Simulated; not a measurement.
BeSe in the zincblende structure, relaxed with r2SCAN: the symmetry is F-43m (No. 216, cubic); conventional cell a = 5.162 Å, 17.19 Å³ an atom. Around Be lie 4 Se at 2.24 Å; around Se lie 4 Be at 2.24 Å. It was then strained (biaxial in x and y, z held), atoms relaxed again within the symmetry left. Unstrained, HSE06 gives 3.489 eV (Γ → X, 6×6×6 mesh), and the band edges keep their places in every row. Only one sign of strain is shown, since it lowers the symmetry, and equivalent edge states can then move with another slope on the other side. Stress is positive in compression. The values are computed, spin-unpolarised, and not measurements.

Axes as in this cell:
```yaml
crystal:
  lattice:
    - [0.00000, 2.58104, 2.58104]
    - [2.58104, 0.00000, 2.58104]
    - [2.58104, 2.58104, 0.00000]
  atoms:
    - { symbol: Be, position: [0.00000, 0.00000, 0.00000] }
    - { symbol: Se, position: [0.25000, 0.25000, 0.25000] }
```

```
strain (%)        ε  ΔE_g, HSE06 (eV)  Δσ_xx, r2SCAN (GPa)
     -4.15  -0.0415            -0.403                +9.29
     -1.23  -0.0123            -0.109                +2.42
     -0.49  -0.0049            -0.043                +0.94
```

Problem. Fit ΔE_g = a x + b x² to these rows by least squares, with x = ε.

Solution. The normal equations take Σx² = 1.898e-03, Σx³ = -7.345e-05, Σx⁴ = 2.990e-06, ΣxΔE = 1.828e-02 and Σx²ΔE = -7.116e-04, and give a = +8.53 eV, b = -28.4 eV; the largest residual is 0.001 eV.

Problem. Fit the change of σ_xx in the same way.

Solution. Δσ_xx = -185.8 x + (917) x² GPa. The slope, 186 GPa, is C₁₁ + C₁₂ in these axes.

Problem. Predict the withheld row at -3.34 % (x = -0.0334).

Solution. ΔE_g ≈ +8.53 × (-0.0334) + (-28.4) × (-0.0334)² = -0.317 eV, and Δσ_xx ≈ +7.23 GPa. The runs give -0.316 eV and +7.21 GPa, off by +0.001 eV and -0.02 GPa.

Spin-orbit coupling is left out.

Wall times with 2 atoms in the input: r2SCAN single point (5 runs), 2.1 to 4.3 s each; HSE06 single point (5 runs), 20 to 67 s each. They ran on 2 to 4 threads of Arm Neoverse N1 (where recorded). Launch command of the longest: `dft run input.yaml --threads 2 --pin off --max-ram 2211MiB --backend cpu --events-out ev --progress --plain --runs-dir out`. This isn't a like-for-like benchmark. Some hosts were shared with other jobs. The program was a development build.
